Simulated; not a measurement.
# Cd2Se3S: competing structures

Method: DFT PBE, scalar-relativistic, plane waves, PAW. Settings: cutoff 420 eV, Γ-centred meshes spaced at most about 0.3 Å⁻¹, and about 0.25 Å⁻¹ or finer for metals (2π included), Gaussian smearing. No spin polarisation.

Formation energies are uncorrected and refer to the elements' standard structures at the same level.

Temperature and zero-point effects are left out. Only the structures computed here compete, so a lower one can exist. For metals, differences of a few meV/atom aren't resolved. Weakly bound directions are ill-defined at this level, which has no dispersion term (P-4m2), and this can change margins and order among such cells. The reference forms of S and Se are held partly by dispersion forces, which this level lacks.

Invented guesses were relaxed alike, and ends that match in structure were merged. ΔE counts from the first row. Coordination counts S or Se atoms around Cd (for each partner element, those within 1.25 times its shortest distance or 1.15 times the sum of covalent radii, where it is the nearest in units of that sum or under 1.3; the shortest distance is added where it exceeds 1.18 times the sum of covalent radii). The ends were matched against large subsets of the Crystallography Open Database and the Materials Project, so a missing match doesn't prove that a structure is unreported.

```tsv
#	reached from	type and space group	atoms	Å³/atom	coordination	ΔE (meV/atom)	gap on mesh (eV)	in databases
1	Zr2CuSb3 type (P-4m2)	P-4m2 (No. 115)	6	27.7	Cd 5	0	0.00	no match
2	CsCu3O2 type (P-3m1)	P-3m1 (No. 164)	6	25.0	Cd 6	264	0.00	no match
3	LaB2Rh3 type (P6/mmm)	P6/mmm (No. 191)	6	23.4	Cd 9 from 3.1 Å	271	0.00	no match
4	random cell	P-6m2 (No. 187)	6	30.8	Cd 3	327	0.00	no match
5	random cell	R-3m (No. 166)	6	25.4	Cd 4	360	0.00	no match
```

The lowest: Space group P-4m2 (No. 115), tetragonal, a = 3.778 Å, c = 11.641 Å. Cd is surrounded by 5 Se at 2.74–2.84 Å; Se on a site of symmetry -4m2 is surrounded by 4 S at 2.67 Å; around Se on a site of symmetry 2mm lie 5 Cd at 2.74–2.84 Å; S has 4 Se at 2.67 Å. Its energy over the elements is −0.10 eV/atom. It lies below the elements, which doesn't yet make it stable against other compounds or structures. An observed structure of this formula, if there is one, may be missing.

```
CELL_PARAMETERS angstrom
3.77757 0.00000 0.00000
0.00000 3.77757 0.00000
0.00000 0.00000 11.64056
ATOMIC_POSITIONS crystal
Cd 0.00000 0.50000 0.59533
Cd 0.50000 0.00000 0.40467
Se 0.50000 0.50000 0.00000
Se 0.00000 0.50000 0.35149
Se 0.50000 0.00000 0.64851
S 0.00000 0.00000 0.00000
```

The second: Space group P-3m1 (No. 164), trigonal, a = 5.272 Å, c = 6.235 Å. Cd is surrounded by 3 Se at 3.00 Å, 3 S at 3.09 Å and 3 Cd at 3.23 Å; Se has 4 Se at 2.64 Å and 2 Cd at 3.00 Å; S is surrounded by 6 Cd at 3.09 Å. Counting S or Se atoms around Cd, the first has Cd 5 and the second has Cd 6. The second holds Se–Se nets (shortest 2.64 Å); in the first the shortest Se–Se distance is 3.78 Å. Cells relaxed within their symmetry can be saddle points. Some structure types and database cells were kept out of the candidates from the start, so a known form may be missing.
